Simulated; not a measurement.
An input:

```yaml
crystal:
  lattice:
    - [2.6969985477, 0.0, 0.0]
    - [-1.3484992739, 2.3356692563, 0.0]
    - [0.0, 0.0, 8.8111811327]
  atoms:
    - { symbol: Ir, position: [1.0, 1.0, 1.0] }
    - { symbol: Ir, position: [1.0, 1.0, 0.5] }
    - { symbol: Ir, position: [0.3333333333, 0.6666666667, 0.25] }
    - { symbol: Ir, position: [0.6666666667, 0.3333333333, 0.75] }
hamiltonian:
  xc: lda
  pseudopotentials:
    kind: paw
    paw:
      Ir: "pseudopotentials/Ir.paw"
basis:
  ecutwfc: 420
  fft_grid_basis: typed
kpoints:
  mp_grid: { grid: [18, 18, 5], shift: [0, 0, 0] }
magnetization:
  spin_polarized: false
scf:
  occupations: { method: fermi_dirac, width: 0.1 }
```

Output

```
Warning: the record states the generating functional pbe (its physics header spells it `PBE`), which answers neither for hamiltonian.xc's functional nor for the lda family's — results may be inconsistent (PPs are generated against a specific XC)
Engine: dft, aarch64-unknown-linux-gnu
Pseudopotentials: kind: paw
Pseudopotential: Ir, paw, valence charge 17, recommended cutoff 420 eV (normal) 
Functional definition: SPW92
  exchange = slater_x
  correlation = pw_c
Crystal: 4 atoms, lattice volume = 55.504 Å³
Basis set: ecut = 420 eV, 1091 PW (Γ)
Bands: 41, of which v1, the nominal top of the filled ones, is band 34 counted from 1 (33 counted from 0)
Symmetry: 24 space group operations
Space group: P63/mmc (ITA 194), of the structure as read, at distance tolerance 3.8e-5 Å
k-points: 111 of 1620
Non-local potential: Ir, projectors of the file, l = 0: 3, l = 1: 2, l = 2: 2, l = 3: 1
PAW form: soft (Blöchl's): semilocal exchange-correlation on the pseudo side does not see the compensation charge
PAW frozen core: Ir, regenerated for the run's functional, and the local potential with it (the file was generated under x = pbe(κ = 0.804, μ = 0.2195149727645171), c = pbe(β = 0.06672455060314922))
PAW one-centre angular grid: Ir, 590 points (default); XC on 64 Gauss nodes
Initial density: superposition of atomic densities (neutral atoms: chi_scale 0, normalization atom), corrected by the library's trained network
Initial wavefunctions: pseudopotential atomic-orbital guess
Functional: x = slater, c = lda
SCF iter   1: F=—  HF=-46653.491074 eV  |F-HF|=—  |Δ(HF+E_count)|=         —  Δρ=8.17e-3  dr2=8.79e-3  ethr=1.77e-3  ⟨swp⟩=5.8  Hψ=15559  notcnv=0  defer=7
SCF iter   2: F=—  HF=-46653.493143 eV  |F-HF|=—  |Δ(HF+E_count)|=   2.07e-3  Δρ=4.53e-3  dr2=2.71e-3  ethr=1.29e-5  ⟨swp⟩=2.0  Hψ=6791  notcnv=0  defer=9
SCF iter   3: F=—  HF=-46653.493406 eV  |F-HF|=—  |Δ(HF+E_count)|=   2.63e-4  Δρ=2.96e-4  dr2=2.68e-5  ethr=3.99e-6  ⟨swp⟩=2.5  Hψ=6458  notcnv=0  defer=9
SCF iter   4: F=—  HF=-46653.493404 eV  |F-HF|=—  |Δ(HF+E_count)|=   2.17e-6  Δρ=5.95e-5  dr2=2.09e-6  ethr=3.94e-8  ⟨swp⟩=2.5  Hψ=7102  notcnv=0  defer=9
SCF iter   5: F=—  HF=-46653.493404 eV  |F-HF|=—  |Δ(HF+E_count)|=   2.45e-7  Δρ=1.24e-5  dr2=1.69e-7  ethr=3.07e-9  ⟨swp⟩=2.4  Hψ=6380  notcnv=0  defer=9
SCF iter   6: F=-46653.493404 eV  HF=-46653.493404 eV  |F-HF|=5.94e-9  |Δ(HF+E_count)|=   3.12e-8  Δρ=2.64e-6  dr2=7.38e-9  ethr=1.47e-10  ⟨swp⟩=2.0  Hψ=8747  notcnv=0
SCF 1 converged in 6 iterations: F = -46653.493404 eV  dr2 = 7.38e-9
SCF converged after 6 iterations
Free energy (F): -46653.493404 eV
Harris-Foulkes:  -46653.493404 eV  (|F-HF|=5.94e-9)
Internal energy: -46653.369311 eV  (E = F + TS)
E sigma→0 (E₀):  -46653.431357 eV
Entropy (-TS):   -0.124092 eV (-31.023 meV/atom)
Fermi energy:    26.131569 eV
--- Per-component energies (eV) ---
  E_band       = -317.266073
  E_kinetic    = 2498.708922
  E_local      = -4196.601309  (includes V_loc(G=0)·N_el)
  E_nonlocal   = 319.144694
  E_hartree    = 1608.581761
  E_xc         = -1067.917738
  E_vxc        = -1202.442548  (∫ρ·V_xc dr)
  E_paw        = -35813.355743  (= ΣΔE_a)
  E_vpaw       = -953.239339  (= ΣTr[D̂ρ^β])
  E_aug_tail   = 0.000164  (compensation charges beyond the density's cutoff)
  E_ewald      = -10003.576472
  E_core_change = 1.646409  (= ΣΔE_core)
  E_smearing   = -0.124092  (= −TS)
  E_closure    = -0.000000  (closes the sum)
  Σ components = -46653.493404   (vs F -46653.493404, Δ=0.00e0)
```

The run behind this (4 atoms in its input) took 3.5 s (wall time) on 2 threads (processor not recorded). The program was a development build.
